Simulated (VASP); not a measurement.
A run of VASP 6.6.1 is set up as follows.

Contents of INCAR:

```
SYSTEM = ZrH
PREC = Normal ; ENCUT = 520
EDIFF = 1E-4 ; ISMEAR = 0
SIGMA = 0.15 ; LREAL = .False.
LASPH = .True. ; NELM = 60
ALGO = Fast ; ISIF = 3
LWAVE = .False. ; LCHARG = .False.
GGA = PE ; IBRION = 2
NSW = 24 ; EDIFFG = -0.08
```

Contents of KPOINTS:

```
Automatic mesh
0
Gamma
  7 7 7
  0 0 0
```

Contents of POSCAR:

```
ZrH
1.0
    0.0000000000      2.3594639400      2.3594639400
    2.3594639400      0.0000000000      2.3594639400
    2.3594639400      2.3594639400      0.0000000000
Zr H
1 1
Direct
    0.0000000000      0.0000000000      0.0000000000
    0.7500000000      0.7500000000      0.7500000000
```

Potentials or basis: VASP PAW PBE potentials, release 64 (Zr_sv, H).

The run is started by

```console
$ cat potpaw_PBE.64/Zr_sv/POTCAR potpaw_PBE.64/H/POTCAR > POTCAR
$ mpirun -np 1 vasp_std > vasp.out
```

Task: Estimate the relaxed cell.

Result: a = 3.364 Å, b = 3.364 Å, c = 3.364 Å, α = 60.00°, β = 60.00°, γ = 60.00°.

Task: Predict the band gap on the k mesh.

Result: None (metal or under the smearing width).

Task: Predict the relaxed volume.

Result: 13.45 Å³/atom.

Task: Predict the space group after relaxing (to 0.05 Å).

Result: F-43m (No. 216).

Final structure:
```
CELL_PARAMETERS angstrom
0.00000 2.37842 2.37842
2.37842 0.00000 2.37842
2.37842 2.37842 0.00000
ATOMIC_POSITIONS crystal
Zr 0.00000 0.00000 0.00000
H 0.75000 0.75000 0.75000
```

Timing: the PBE cell relaxation behind this (2 atoms in its input) took 19 s on one MPI rank of AMD EPYC 7R43 (Zen 3). The host was shared, so the time is rough.
